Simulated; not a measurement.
# AlC3: before and after

All numbers below come from DFT PBE, scalar-relativistic, plane waves, PAW. All cells share a 420 eV cutoff and Γ-centred k meshes spaced at most 0.3 Å⁻¹ (0.19 for metals, 2π included).

The start was the A15 type (Pm-3n, No. 223), relaxed within its symmetry. A cell of 8 atoms (1 times the primitive one) was then disturbed at random, relaxed without symmetry and relaxed once more on a fine mesh. For metals, differences of a few meV/atom aren't resolved.

Before:

```
Al C
1.0
     4.05646    0.00000    0.00000
     0.00000    4.05646    0.00000
     0.00000    0.00000    4.05646
Al C
2 6
Direct
  0.00000 0.00000 0.00000
  0.50000 0.50000 0.50000
  0.00000 0.50000 0.25000
  0.00000 0.50000 0.75000
  0.25000 0.00000 0.50000
  0.75000 0.00000 0.50000
  0.50000 0.75000 0.00000
  0.50000 0.25000 0.00000
```

After:

Space group P2_1 (No. 4). a = 3.371 Å, b = 4.847 Å, c = 5.213 Å, α = 90.00°, β = 106.31°, γ = 90.00°
```tsv
atom	site	symmetry	x	y	z
Al	2a	1	0.7536	0.0158	0.6815
C	2a	1	0.5876	0.0730	0.2845
C	2a	1	0.6983	0.3151	0.1542
C	2a	1	0.6124	0.3460	0.8750
```

Task: Is this a distortion of the same structure or a reconstruction, and what lowers the energy?

Result: A reconstruction, from Pm-3n (No. 223) to P2_1 (No. 4). Al–C bonds form, at 2.01 Å where the closest pair was 2.27 Å apart; C–C bonds form, at 1.41 Å where the closest pair was 2.03 Å apart.

Task: What does it gain?

Result: 2210 meV/atom, with the volume going from 8.34 to 10.22 Å³/atom. Against the elements the energy goes from 2.71 to 0.50 eV/atom, so the compound stays hypothetical.

Cost: 4 runs of about 15 core-minutes in all, on Arm Neoverse V2 (shared hosts).